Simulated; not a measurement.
## Ga4Sb3As: balancing the decomposition

These are results of an electronic-structure code, DFT PBE, scalar-relativistic, plane waves, PAW, not measurements. All cells share a 420 eV cutoff and Γ-centred k meshes spaced at most about 0.3 Å⁻¹ (about 0.25 or finer for metals, 2π included). No spin polarisation.

The zero of energy is the elements' standard structures at the same level; no fitted shifts are applied.

All energies are static (0 K, no zero-point motion). The k mesh leaves some 4 meV/atom of noise in the energy of each metallic cell. These runs have no spin–orbit coupling, which can matter for Sb. The reference form of As is held partly by dispersion forces, which this level lacks.

A trial structure of Ga4Sb3As (reached from: Sb and As ordered on zinc blende sites; relaxed: space group Pmm2 (No. 25), a = 4.314 Å, b = 8.629 Å, c = 6.093 Å) has a formation energy of -0.197 eV/atom. At its composition the lowest mixture among the elements and 8 reference phases computed alike (others may be missing) consists of these:

```
       phase  source  ΔE_f (eV/atom)
GaAs (F-43m)     COD          -0.352
GaSb (F-43m)     COD          -0.166
```

Question: Write the balanced decomposition and find its energy per atom, per formula unit and per mole of formula units.

Answer: Balancing Ga, Sb and As gives Ga4Sb3As → GaAs + 3 GaSb. The left side holds 8 atoms, and the products take 2/8 (GaAs) and 6/8 (GaSb) of them. The mixture therefore lies at 2/8 × (-0.352) + 6/8 × (-0.166) = -0.213 eV/atom. The reaction energy is -0.213 − (-0.197) = -0.016 eV/atom. Times 8 atoms that is -0.128 eV per Ga4Sb3As, and times 96.485 it is -12 kJ per mole of Ga4Sb3As. Decomposition is downhill, so the trial structure is unstable against this mixture. A margin this small is within the errors of the functional.
